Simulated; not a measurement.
## Structure search for Hf3ZrS8

Theory: DFT PBE, scalar-relativistic, plane waves, PAW. All cells share a 420 eV cutoff and Γ-centred k meshes spaced at most about 0.3 Å⁻¹ (2π included). No spin polarisation.

Energies over the elements count from the elements' standard structures at the same level, with no fitted energy shifts.

All energies are static (0 K, no zero-point motion). Only the structures computed here compete, so a lower one can exist. No dispersion correction is applied, so the spacing and binding between layers, chains or molecules are poorly described (P-3m1 at 26.4 Å³/atom, C2/m at 26.4 Å³/atom, P2/m), and this can change margins and order among such cells. These runs have no spin–orbit coupling, which can matter for Hf. Kohn–Sham gaps at this level usually fall short of measured ones. The reference form of S is held partly by dispersion forces, which this level lacks.

Invented guesses were relaxed alike, and ends that match in structure were merged. ΔE counts from the first row. Coordination counts S atoms around Hf and Zr (those within 1.25 times the shortest such distance or 1.15 times the sum of covalent radii, 1.27 where that leaves under three). The ends were matched against large subsets of the Crystallography Open Database and the Materials Project, so a missing match doesn't prove that a structure is unreported.

```csv
#,reached from,type and space group,atoms,Å³/atom,coordination,ΔE (meV/atom),gap on mesh (eV),in databases,checks
1,Zr and Hf ordered on cadmium iodide sites,P-3m1 (No. 164),12,26.4,"Hf 6, Zr 6",0,1.11,no match,-
2,Zr and Hf ordered on cadmium iodide sites,C2/m (No. 12),12,26.4,"Hf 6, Zr 6",0,1.18,no match,-
3,Zr and Hf ordered on cadmium iodide sites,P-3m1 (No. 164),12,26.4,"Hf 6, Zr 6",0,1.18,no match,-
4,Zr and Hf ordered on cadmium iodide sites,C2/m (No. 12),12,26.4,"Hf 6, Zr 6",0,1.19,no match,no imaginary mode at Γ (other wave vectors untested)
5,Zr and Hf ordered on cadmium iodide sites,P2/m (No. 10),12,26.3,"Hf 6, Zr 6",0,1.19,no match,no imaginary mode at Γ (other wave vectors untested)
```

The first two are tied within the noise. The first: Space group P-3m1 (No. 164), trigonal, a = 3.660 Å, c = 27.335 Å. Zr is surrounded by 6 S at 2.57 Å; Hf on a site of symmetry 3m is surrounded by 6 S at 2.56 Å; Hf on a site of symmetry -3m has 6 S at 2.56 Å; around S on its first site lie 3 Hf at 2.56 Å; S on its second site has 3 Hf at 2.56 Å; 2 more sites not described. Its energy over the elements is −1.574 eV/atom. A negative formation energy is needed for stability but isn't enough: competing phases decide. An observed structure of this formula, if there is one, may be missing.

```yaml
crystal:
  lattice:
    - [3.66017, 0.00000, 0.00000]
    - [-1.83008, 3.16980, 0.00000]
    - [0.00000, 0.00000, 27.33459]
  atoms:
    - { symbol: Zr, position: [0.00000, 0.00000, 0.50000] }
    - { symbol: Hf, position: [0.00000, 0.00000, 0.74943] }
    - { symbol: Hf, position: [0.00000, 0.00000, 0.00000] }
    - { symbol: Hf, position: [0.00000, 0.00000, 0.25057] }
    - { symbol: S, position: [0.33333, 0.66667, 0.80221] }
    - { symbol: S, position: [0.33333, 0.66667, 0.05278] }
    - { symbol: S, position: [0.33333, 0.66667, 0.30335] }
    - { symbol: S, position: [0.33333, 0.66667, 0.55340] }
    - { symbol: S, position: [0.66667, 0.33333, 0.94722] }
    - { symbol: S, position: [0.66667, 0.33333, 0.19779] }
    - { symbol: S, position: [0.66667, 0.33333, 0.44660] }
    - { symbol: S, position: [0.66667, 0.33333, 0.69665] }
```

The second: Space group C2/m (No. 12), monoclinic, a = 12.679 Å, b = 7.320 Å, c = 9.312 Å, β = 132.9°. Zr is surrounded by 6 S at 2.57 Å and 6 Hf at 3.66 Å; Hf on a site of symmetry 2/m is surrounded by 6 S at 2.56 Å, 4 Hf at 3.66 Å and 2 Zr at 3.66 Å; around Hf on a site of symmetry -1 lie 6 S at 2.56 Å, 2 Zr at 3.66 Å and 4 Hf at 3.66 Å; S on a site of symmetry m is surrounded by 3 Hf at 2.56 Å; 2 more sites not described. Counting S atoms around Hf and Zr, the first and the second both have Hf 6, Zr 6. Shaken at random and relaxed again, row 1 came back. Shaken at random and relaxed again, row 2 came back. Shaken at random and relaxed again, row 5 came back. Cells without such a test can be saddle points.

```
CELL_PARAMETERS angstrom
6.33963 -3.66019 0.00000
6.33963 3.66019 0.00000
-6.33961 0.00000 6.82052
ATOMIC_POSITIONS crystal
Zr 0.00000 0.00000 0.00000
Hf 0.50000 0.50000 0.00000
Hf 0.00000 0.50000 0.00000
Hf 0.50000 0.00000 0.00000
S 0.77259 0.77259 0.21185
S 0.27393 0.27393 0.21228
S 0.77057 0.27393 0.21229
S 0.27393 0.77057 0.21229
S 0.22943 0.72607 0.78771
S 0.72607 0.22943 0.78771
S 0.22741 0.22741 0.78815
S 0.72607 0.72607 0.78772
```
